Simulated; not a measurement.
**AlIn3As4: the band gap up the ladder of functionals**

The task here is to estimate one member of a computed series from the others.

Program: an electronic-structure code. PAW datasets, plane waves. Note: simulated data, non-magnetic, for a generated structure that need not be the stable one.

**The system as given**

The cell was relaxed beforehand with r2SCAN.

Space group Pmm2 (No. 25), orthorhombic; a = 4.239 Å, b = 8.482 Å, c = 5.993 Å in the conventional setting, 26.94 Å³ an atom. Al has 4 As at 2.46–2.50 Å; As has 2 Al at 2.50 Å and 2 In at 2.64 Å; In has 4 As at 2.63–2.64 Å; As has 1 Al at 2.46 Å and 3 In at 2.63–2.65 Å; In has 4 As at 2.63–2.65 Å.

Coordinates:

```xyz
8
Lattice="4.2391 0.0000 0.0000 0.0000 8.4820 0.0000 0.0000 0.0000 5.9931" Properties=species:S:1:pos:R:3 pbc="T T T"
Al    0.0000    0.0000   -0.0107
As    2.1196    0.0000    1.3202
In    2.1196    2.0442    2.9959
As    0.0000    2.0120    4.5589
In    0.0000    4.2410    0.0052
As    2.1196    4.2410    1.5549
In    2.1196    6.4378    2.9959
As    0.0000    6.4700    4.5589
```

The first run:

Input file input.yaml:

```yaml
crystal:
  lattice:
    - [4.2391091314, 0.0, 0.0]
    - [0.0, 8.4820455298, 0.0]
    - [0.0, 0.0, 5.9930509732]
  atoms:
    - { symbol: Al, position: [0.0, 0.0, -0.0017803863] }
    - { symbol: As, position: [0.5, 0.0, 0.2202879843] }
    - { symbol: In, position: [0.5, 0.2410043329, 0.4999000257] }
    - { symbol: As, position: [0.0, 0.2372073484, 0.7606915515] }
    - { symbol: In, position: [0.0, 0.5, 0.0008640852] }
    - { symbol: As, position: [0.5, 0.5, 0.2594451626] }
    - { symbol: In, position: [0.5, 0.7589956671, 0.4999000257] }
    - { symbol: As, position: [0.0, 0.7627926516, 0.7606915515] }
kpoints:
  mp_grid: { grid: [6, 4, 4] }
  band_path:
    path:
      - [[0.0, 0.0, 0.0], [0.5, 0.0, 0.0], [0.5, 0.5, 0.0], [0.0, 0.5, 0.0], [0.0, 0.0, 0.0], [0.0, 0.0, 0.5], [0.5, 0.0, 0.5], [0.5, 0.5, 0.5], [0.0, 0.5, 0.5], [0.0, 0.0, 0.5]]
      - [[0.5, 0.0, 0.0], [0.5, 0.0, 0.5]]
      - [[0.0, 0.5, 0.0], [0.0, 0.5, 0.5]]
      - [[0.5, 0.5, 0.0], [0.5, 0.5, 0.5]]
    npoints: 10
hamiltonian:
  xc: pbe
scf:
  occupations: { method: fermi_dirac, width: 0.02 }
  n_extra_bands: 6
output:
  forces: true
  stress: true
  eigenvalues: true
```

On the command line:

```bash
dft run input.yaml --threads 4 --pin off --max-ram 6451MiB --backend cpu --events-out ev --progress --plain --runs-dir out
```

Steps of the session up to this table: Band structure with PBE; r2SCAN; HSE06; Single point with PBE+SOC.

One table of the session follows, with a row left open; its other results are not shown here.

| level | gap (eV) |
| --- | --- |
| PBE | 0.13 |
| r2SCAN | ? |
| HSE06 | 0.89 |
| PBE+SOC | 0.05 |

Q: Estimate the row for r2SCAN from the others.

The run gave: gap (eV): 0.60. In the column «gap (eV)» it lies between PBE (0.13) and HSE06 (0.89).

Meshes: PBE 6×4×4, r2SCAN 6×4×4, HSE06 4×2×4, PBE+SOC 6×4×4

PBE reaches 15 % of the HSE06 value, and r2SCAN 67 %.

Limits of these values: Warnings in the runs' records: stress exchange threshold loose, stress scf threshold loose.

Timing: 4 timed runs behind this (inputs of 8 atoms) took 23 s to 3 min of wall time each, on 4 threads of Arm Neoverse V2. Among them: r2SCAN single point, 23 s; PBE band structure, 24 s; HSE06 single point, 3 min. Each time covers all that its run computed. The hosts were shared with other jobs. The program was a development build.
